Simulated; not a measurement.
Computed with an electronic-structure code, DFT PBE, scalar-relativistic, plane waves, PAW. Settings: cutoff 420 eV, Γ-centred meshes spaced at most about 0.3 Å⁻¹, and about 0.25 Å⁻¹ or finer for metals (2π included), Gaussian smearing. No spin polarisation.

These are static total energies at zero pressure.

Two relaxed structures of ScS4:

A.

Space group P-3m1 (No. 164). a = 3.551 Å, b = 3.551 Å, c = 10.813 Å, α = 90.00°, β = 90.00°, γ = 120.00°
```csv
atom,site,symmetry,x,y,z
Sc,1a,-3m.,0.0000,0.0000,0.0000
S,2c,3m.,0.0000,0.0000,0.4124
S,2d,3m.,0.6667,0.3333,0.8611
```

B.

Space group P4/nbm:1 (No. 125). a = 5.568 Å, b = 5.568 Å, c = 7.175 Å, α = 90.00°, β = 90.00°, γ = 90.00°
```csv
atom,site,symmetry,x,y,z
Sc,2a,422,0.5000,0.5000,0.0000
S,8m,..m,0.8690,0.3690,0.2209
```

Question: Which form is favoured at zero pressure, and by what margin per atom?

Answer: B is lower, by 127 meV/atom. A has space group P-3m1 (No. 164), 23.6 Å³/atom and no gap on its mesh; B has space group P4/nbm (No. 125), 22.2 Å³/atom and no gap. Counting S atoms around Sc (those within 1.25 times the shortest such distance or 1.15 times the sum of covalent radii), A has Sc 6 and B has Sc 8. A and B both hold S–S pairs. Both come from invented guesses.

Weakly bound directions are ill-defined at this level, which has no dispersion term (P-3m1, P4/nbm), and this can change margins and order among such cells. In P-3m1 an odd number of electrons in the primitive cell allows no gap without spin; a larger cell or a magnetic state could open one. A magnetic state wasn't ruled out in cells without spin, among them P-3m1. Cells relaxed within their symmetry can be saddle points.
